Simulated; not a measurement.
# La, omega (AlB2-type): geometry optimisation

These are results of DFT, RPBE, plane waves (420 eV) with PAW, scalar-relativistic, not measurements. The PAW files were generated under PBE, with cores re-solved for the functional.

k-point mesh 6×6×9, Fermi-Dirac smearing 0.1 eV, no spin polarisation. Cell and atoms relax.

Starting structure:

```yaml
crystal:
  lattice:
    - [5.957452521, 0.0, 0.0]
    - [-2.9787262605, 5.159305225, 0.0]
    - [0.0, 0.0, 3.6519183953]
  atoms:
    - { symbol: La, position: [0.0, 0.0, 0.0] }
    - { symbol: La, position: [0.3333333333, 0.6666666667, 0.5] }
    - { symbol: La, position: [0.6666666667, 0.3333333333, 0.5] }
hamiltonian:
  xc: rpbe
  pseudopotentials:
    kind: paw
    paw:
      La: "pseudopotentials/La.paw"
basis:
  ecutwfc: 420
  fft_grid_basis: typed
kpoints:
  mp_grid: { grid: [6, 6, 9], shift: [0, 0, 0] }
magnetization:
  spin_polarized: false
scf:
  occupations: { method: fermi_dirac, width: 0.1 }
relax:
  max_steps: 60
  f_tol: 0.01
  cell: {}
```

Task: The pressure at the start is 1.2 GPa. By how much does the volume change?

Result: From 37.42 to 39.16 Å³ per atom, 4.7 %. The final cell has a = 6.048 Å, c = 3.709 Å (c/a = 0.613).

Task: How much energy does the relaxation gain?

Result: 6.5 meV per atom.

Path of the relaxation (the plane waves are chosen anew near the end, which can shift the energy a little):

```json
{"step": "0", "E − E(final) (meV/atom)": "6.50", "V (Å³/atom)": "37.416", "P (GPa)": "1.21", "max force (eV/Å)": "0.000"}
{"step": "1", "E − E(final) (meV/atom)": "0.52", "V (Å³/atom)": "38.689", "P (GPa)": "0.32", "max force (eV/Å)": "0.000"}
{"step": "2", "E − E(final) (meV/atom)": "0.04", "V (Å³/atom)": "39.164", "P (GPa)": "0.01", "max force (eV/Å)": "0.000"}
{"step": "3", "E − E(final) (meV/atom)": "0.00", "V (Å³/atom)": "39.164", "P (GPa)": "0.01", "max force (eV/Å)": "0.000"}
```

Run time: the RPBE relaxation behind this (3 atoms in its input) took 13 s of wall time on 2 threads of Arm Neoverse V1. Launch command: `dft run input.yaml --threads 2 --pin off --max-ram 5120MiB --backend cpu --events-out ev --progress --plain --runs-dir out`. The host was shared, and the program was a development build.
